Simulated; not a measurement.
Theory: DFT PBE, scalar-relativistic, plane waves, PAW. Several structures of BaCdCl4 were relaxed, and the powder pattern of one of them was computed from 10° to 70° in 2θ (λ = 1.5406 Å; lines under 1 % are left out).

Cu Kα1 powder pattern (kinematic, no thermal factors).
2θ (°) (relative intensity): 18.06 (100), 22.13 (9), 25.64 (9), 28.71 (65), 30.86 (9), 34.12 (66), 35.94 (2), 36.58 (30), 40.54 (1), 41.08 (17), 43.17 (11), 45.14 (4), 47.15 (36), 48.99 (16), 52.22 (1), 52.64 (11), 52.70 (8), 55.74 (3), 56.17 (7), 57.83 (6), 59.06 (2), 59.44 (7), 59.50 (5), 61.11 (4), 62.67 (14), 64.29 (15), 68.53 (1), 68.91 (6)

**Question.** Which structure gives it?
A.

Space group C2/m (No. 12). a = 12.483 Å, b = 4.093 Å, c = 8.812 Å, α = 90.00°, β = 130.77°, γ = 90.00°
| atom | site | symmetry | x | y | z |
| --- | --- | --- | --- | --- | --- |
| Ba | 2a | 2/m | 0.0000 | 0.0000 | 0.0000 |
| Cd | 2c | 2/m | 0.0000 | 0.0000 | 0.5000 |
| Cl | 4i | m | 0.9454 | 0.5000 | 0.6528 |
| Cl | 4i | m | 0.2568 | 0.0000 | 0.8259 |

B.

Space group I-42m (No. 121). a = 6.942 Å, b = 6.942 Å, c = 8.028 Å, α = 90.00°, β = 90.00°, γ = 90.00°
```csv
atom,site,symmetry,x,y,z
Ba,2b,-42m,0.0000,0.0000,0.5000
Cd,2a,-42m,0.0000,0.0000,0.0000
Cl,8i,..m,0.7044,0.2956,0.6841
```

C.

Space group Immm (No. 71). a = 4.196 Å, b = 7.392 Å, c = 14.275 Å, α = 90.00°, β = 90.00°, γ = 90.00°
```json
{"atom": "Ba", "site": "2c", "symmetry": "mmm", "x": "0.5000", "y": "0.5000", "z": "0.0000"}
{"atom": "Cd", "site": "2a", "symmetry": "mmm", "x": "0.0000", "y": "0.0000", "z": "0.0000"}
{"atom": "Cl", "site": "8l", "symmetry": "m..", "x": "0.5000", "y": "0.7558", "z": "0.6181"}
```

D.

Space group I-4m2 (No. 119). a = 5.666 Å, b = 5.666 Å, c = 13.877 Å, α = 90.00°, β = 90.00°, γ = 90.00°
```json
{"atom": "Ba", "site": "2c", "symmetry": "-4m2", "x": "0.0000", "y": "0.5000", "z": "0.2500"}
{"atom": "Cd", "site": "2a", "symmetry": "-4m2", "x": "0.0000", "y": "0.0000", "z": "0.0000"}
{"atom": "Cl", "site": "4f", "symmetry": "2mm.", "x": "0.0000", "y": "0.5000", "z": "0.0239"}
{"atom": "Cl", "site": "4e", "symmetry": "2mm.", "x": "0.0000", "y": "0.0000", "z": "0.1831"}
```

**Answer.** B. Its strongest line, at 2θ = 18.06°, has d = λ/(2 sin θ) = 4.909 Å and is the (1 1 0) reflection of the conventional I-42m cell with a = 6.942 Å, c = 8.028 Å. The others have their strongest lines at 31.7° (A); 12.4° (C); 16.9° (D).

The cells needn't be stable.
